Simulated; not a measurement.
What a trial cell of Sn₅As relaxes into

Level of theory: DFT PBE, scalar-relativistic, plane waves, PAW. Cutoff 420 eV, Gaussian smearing, Γ-centred meshes. Cell and atoms relax first on a coarse mesh, the cell is then made exact in the group found at 0.06 to 0.08 Å, and last on a converged mesh; the steps can't lower the symmetry of their start. No spin polarisation.

The guess for Sn₅As was proposed by analogy with related compounds (P-3m1, No. 164). Its size is a guess.

```
Sn As
1.0
     4.19000    0.00000    0.00000
    -2.09500    3.62865    0.00000
     0.00000    0.00000   10.28000
Sn As
5 1
Direct
  0.33333 0.66667 0.16670
  0.66667 0.33333 0.33330
  0.00000 0.00000 0.50000
  0.66667 0.33333 0.83330
  0.33333 0.66667 0.66670
  0.00000 0.00000 0.00000
```

Energies over the elements count from the elements' standard structures at the same level, with no fitted energy shifts. The references include grey tin.

Question: What does it relax into?

Answer: The symmetry stays P-3m1 (No. 164). The volume per atom grows by 7.4 %, from 26.0 to 28.0 Å³. The shortest distance goes from 2.96 Å (Sn–As and Sn–Sn) to 2.91 Å (Sn–As). The ratio c/a of the conventional cell changes by a factor of 1.10. Conventional cell: a = 4.152 Å, c = 11.244 Å. Sn on a site of symmetry 3m is surrounded by 3 As at 2.91 Å and 3 Sn at 3.17 Å; around Sn on a second site of symmetry 3m lie 6 Sn at 3.06–3.17 Å; Sn on a site of symmetry -3m is surrounded by 6 Sn at 3.06 Å; around As lie 6 Sn at 2.91 Å.

```cif
data_structure
_symmetry_space_group_name_H-M 'P 1'
_symmetry_Int_Tables_number 1
_cell_length_a 4.1517
_cell_length_b 4.1517
_cell_length_c 11.2435
_cell_angle_alpha 90.000
_cell_angle_beta 90.000
_cell_angle_gamma 120.000
_cell_volume 167.83
loop_
_atom_site_label
_atom_site_type_symbol
_atom_site_fract_x
_atom_site_fract_y
_atom_site_fract_z
_atom_site_occupancy
Sn1 Sn 0.33333 0.66667 0.14682 1
Sn2 Sn 0.66667 0.33333 0.33110 1
Sn3 Sn 0.00000 0.00000 0.50000 1
Sn4 Sn 0.66667 0.33333 0.85318 1
Sn5 Sn 0.33333 0.66667 0.66890 1
As1 As 0.00000 0.00000 0.00000 1
```

Question: How does it come out in energy, and is it a metal?

Answer:

| Quantity | Value |
| --- | --- |
| Formation energy | +0.04 eV/atom |
| Gap on the 12×12×4 mesh of the 6-atom cell | 0 eV (a metal) |

It can't be a ground state, since the elements alone are lower.

The last run used Gaussian smearing of 0.10 eV. The cell is a metal run without spin; a magnetic state may lie lower. The reference form of As is held partly by dispersion forces, which this level lacks. A structure relaxed within its symmetry needn't be a true minimum. Another cell of the same search, in P3m1, lies 14 meV/atom lower, so this cell isn't the stable form at this level.

Cost: 3 of the runs behind this (PBE cell relaxation; inputs of 6 atoms) needed 20 s to 3.2 min of wall time each, on one thread of Intel Xeon at 2.7 GHz. Launch command: `dft run input.yaml --threads 1 --pin off --max-ram 2560MiB --backend cpu --events-out ev --progress --plain --runs-dir out`. The hosts were shared, so the times are rough. The program was a development build.
